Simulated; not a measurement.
# A N vacancy in zincblende BN, 63 atoms, charge −1

All numbers come from an electronic-structure code (PAW, plane waves, no spin–orbit coupling) at the single k point (¼, ¼, ¼) without its symmetry partners. The atoms were relaxed with PBEsol in a fixed cell; other functionals are single points on those atoms unless said otherwise. The valence top and gap of the host come from its small cell on a dense mesh, with the band extrema sought between the mesh points, lined up by the mean potential, PBEsol gap 4.30 eV, HSE06 gap 5.80 eV. The charge correction uses an assumed dielectric constant of 7.1.

Cell: a = 7.212 Å, b = 7.212 Å, c = 7.212 Å, α = 90.00°, β = 90.00°, γ = 90.00°.

Nearest atoms after relaxation, from the placed atom (for vacancies from the middle of the vacant sites): B at 0.95 Å, B at 1.56 Å, B at 1.56 Å, B at 1.60 Å, N at 2.49 Å, N at 2.49 Å, N at 2.50 Å, N at 2.52 Å.

Chemical potentials μ are those of reference phases of the elements at zero temperature by the same functional (the usual solids, diamond for C, grey Sn, and the molecules H2, N2, O2, F2, Cl2, Br2 and S8).

```
functional  E(defect) − E(host) − Σ nμ + q·E_VBM (eV)  monopole (eV)  alignment (eV)  formation energy at E_F = VBM (eV)  moment (μB)            wall time, shared host
    PBEsol                                      11.76           0.40            0.19                               12.35          2.0  59 s on NVIDIA H100 (relaxation)
     HSE06                                      12.96           0.40            0.19                               13.55          2.0               47 s on NVIDIA H100
```

**Question.** How does the monopole term follow by hand for this cubic cell?

**Answer.** q²·α·e²/(4πε₀)/(2εL) with the Madelung constant α = 2.837 and e²/4πε₀ = 14.40 eV·Å: 1 × 2.837 × 14.40 / (2 × 7.1 × 7.212) = 0.40 eV.

HSE06 one-electron levels near the gap (the ten most localised at most), from the host's valence top, not corrected for the charge's images:

| level (eV) | spin | filling | atoms sharing it | element of the atom with most weight |
| --- | --- | --- | --- | --- |
| 2.73 | up | 1.00 | 7.6 | B |
| 2.77 | up | 1.00 | 8.8 | B |
| 5.00 | down | 0.00 | 8.2 | B |
| 5.04 | down | 0.00 | 8.2 | B |

All elements are taken at their own reference at once; growth conditions shift these energies, within the limits that competing phases set.

One k point and a cell of this size can leave errors of several tenths of an eV in such numbers.
